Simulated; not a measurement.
# Forms of Be4ZnTe: one energy to predict

Method: DFT PBE, scalar-relativistic, plane waves, PAW. Settings: cutoff 420 eV, Γ-centred meshes spaced at most about 0.3 Å⁻¹, and about 0.25 Å⁻¹ or finer for metals (2π included), Gaussian smearing. No spin polarisation.

These are static total energies at zero pressure. Rows are sorted by volume; energies count from the lowest form computed. Coordination counts Be or Zn atoms around Te (for each partner element, those within 1.25 times its shortest distance or 1.15 times the sum of covalent radii, where it is the nearest in units of that sum or under 1.3; the shortest distance is added where it exceeds 1.18 times the sum of covalent radii). The table shows 5 of 10 forms computed.

| row | form | source | atoms | coordination | V (Å³/atom) | gap on mesh (eV) | ΔE (meV/atom) |
| --- | --- | --- | --- | --- | --- | --- | --- |
| 1 | P6/mmm | invented | 6 | Te 14 from 3.0 Å | 13.1 | 0 | ? |
| 2 | Cmmm | invented | 6 | Te 12 | 14.4 | 0 | 212 |
| 3 | Cm | invented | 6 | Te 5 | 14.6 | 0 | 0 |
| 4 | P3 | invented | 6 | Te 6 | 14.7 | 0 | 90 |
| 5 | P4/mmm | invented | 6 | Te 8 | 14.7 | 0 | 313 |

The cell of row 1:

```yaml
crystal:
  lattice:
    - [3.79336, 0.00000, 0.00000]
    - [-1.89668, 3.28515, 0.00000]
    - [0.00000, 0.00000, 6.29180]
  atoms:
    - { symbol: Be, position: [0.33333, 0.66667, 0.81589] }
    - { symbol: Be, position: [0.33333, 0.66667, 0.18411] }
    - { symbol: Be, position: [0.66667, 0.33333, 0.81589] }
    - { symbol: Be, position: [0.66667, 0.33333, 0.18411] }
    - { symbol: Zn, position: [0.00000, 0.00000, 0.00000] }
    - { symbol: Te, position: [0.00000, 0.00000, 0.50000] }
```

Problem. Estimate the missing energy, and say where the row ranks.

Solution. 0.33 eV/atom, which puts it above row 5, the highest in the table. Counting Be or Zn atoms around Te, row 1 has Te 14 from 3.0 Å and the lowest form (row 3) has Te 5. Shaken at random and relaxed again, this cell falls into a cell with space group P2_1 (No. 4), 237 meV/atom lower, so it is a saddle point or a shallow minimum.

An observed structure of this formula, if there is one, may be missing.

The k mesh leaves some 4 meV/atom of noise in the energy of each metallic cell. Spin–orbit coupling, which can matter for Te, is left out. Even the lowest of the cells shown lies +0.13 eV/atom against the elements. Cells without such a test can be saddle points. Some candidate types were left out of the draw beforehand, so a known form may be missing.
